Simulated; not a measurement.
Level of theory: DFT PBE, scalar-relativistic, plane waves, PAW. All cells share a 420 eV cutoff and Γ-centred k meshes spaced at most about 0.3 Å⁻¹ (2π included). No spin polarisation.

All energies are static (0 K, no zero-point motion).

Two relaxed structures of AlB2P3:

1.

```
CELL_PARAMETERS angstrom
-1.69724 1.69724 7.54326
1.69724 -1.69724 7.54326
1.69724 1.69724 -7.54326
ATOMIC_POSITIONS crystal
Al 0.50000 0.50000 0.00000
B 0.82360 0.82360 0.00000
B 0.17640 0.17640 0.00000
P 0.39623 0.89623 0.50000
P 0.10377 0.60377 0.50000
P 0.75000 0.25000 0.50000
```

2.

```
CELL_PARAMETERS angstrom
3.39667 0.00000 0.00000
-1.69833 2.94160 0.00000
0.00000 0.00000 17.44823
ATOMIC_POSITIONS crystal
Al 0.66667 0.33333 0.50239
Al 0.33333 0.66667 0.00239
B 0.66667 0.33333 0.17579
B 0.66667 0.33333 0.82673
B 0.33333 0.66667 0.32673
B 0.33333 0.66667 0.67579
P 0.66667 0.33333 0.29056
P 0.66667 0.33333 0.63934
P 0.66667 0.33333 0.94019
P 0.33333 0.66667 0.13934
P 0.33333 0.66667 0.44019
P 0.33333 0.66667 0.79056
```

Question: Which form is favoured at zero pressure, and by what margin per atom?

Answer: Cell 1 is lower, by 55 meV/atom. Cell 1 has Al and B ordered on zinc blende sites, space group I-4m2 (No. 119), 14.5 Å³/atom and a gap of 0.63 eV on its mesh; cell 2 has Al and B ordered on wurtzite sites, space group P6_3mc (No. 186), 14.5 Å³/atom and a gap of 0.18 eV. Counting P atoms around Al and B (those within 1.25 times the shortest such distance or 1.15 times the sum of covalent radii, 1.27 where that leaves under three), cell 1 and cell 2 both have Al 4, B 4. Both come from invented guesses.

Kohn–Sham gaps at this level usually fall short of measured ones. Cells relaxed within their symmetry can be saddle points.
